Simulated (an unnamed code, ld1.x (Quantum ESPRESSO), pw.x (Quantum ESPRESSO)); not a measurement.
## From atom to crystal: TM potential for protactinium (Pa)

```json
{
  "Element": "protactinium",
  "Generator": "ld1.x (Quantum ESPRESSO) 7.5",
  "Type": "norm-conserving Troullier–Martins (Kleinman–Bylander form)",
  "Functional": "PBE",
  "Relativity": "scalar-relativistic",
  "Frozen core": "[Rn]",
  "Valence charge": "5",
  "Reference configuration": "5f2 6d1 7s2 7p0",
  "Partial waves": "7s (bound): rc 3.00 bohr; 7p (bound, empty): rc 3.45 bohr; 5f (bound): rc 1.95 bohr; 6d (bound): rc 3.05 bohr",
  "Local potential": "the d channel",
  "Core correction": "Bessel-smoothed model core, default radius (core density twice the valence density)"
}
```

Crystal test: fcc Pa in pw.x 7.5, no spin, 12³ k-points, Fermi–Dirac smearing 0.01 Ry, cutoffs 100/400 Ry. The reference is all-electron LAPW (unnamed code) with the same functional, mesh and smearing; V0 and B0 come from Birch–Murnaghan fits to the pressures at five volumes. Errors are pseudo minus all-electron; Δ is the rms difference of the E(V) curves that follow from these fits, minima aligned, over ±6 % about the mean V0. Mesh and smearing are coarse, so the numbers serve the comparison and aren't converged zero-temperature values; the lattice is a test structure that the element need not adopt.

| V (Å³/atom) | P all-electron (GPa) | P pseudo (GPa) |
| --- | --- | --- |
| 23.947 | 6.09 | 10.62 |
| 24.577 | 3.20 | 9.63 |
| 25.207 | 0.66 | 8.65 |
| 25.837 | -1.58 | 7.66 |
| 26.467 | -3.55 | 6.69 |

All-electron: a0 = 4.665 Å (V0 = 25.38 Å³/atom), B0 = 92.7 GPa.

Pseudopotential: mean pressure error (GPa): +7.69. The pressure does not cross zero within the volumes sampled, so no fit is given. The largest radius (3.45 bohr) exceeds half the bond length (3.11 bohr), so the spheres overlap, which is one possible source of error among others. This is a poor potential for the solid. Note: ghost state, extra bound levels that the all-electron valence spectrum of the same l lacks: s at -8.1 eV. A true bound ghost makes a file unfit for plane-wave use. Atomic configuration tests: 2 of 7 tests not solved or not reliable.

Question: At the middle volume, how do free energy and pressure move when the wave cutoff is lowered (ecutrho kept at four times it)?

Answer:

```tsv
cutoff (Ry)	shift of F (meV/atom)	shift of P (GPa)
45	+343.2	+0.56
60	+53.2	-1.16
80	+1.1	-0.07
```

The run at the middle volume (72 k-points, 25 iterations) took about 1.8 min on one core of a shared host (Intel(R) Xeon(R) Platinum 8175M CPU @ 2.50GHz, 96 threads, 377 GiB, load 57).
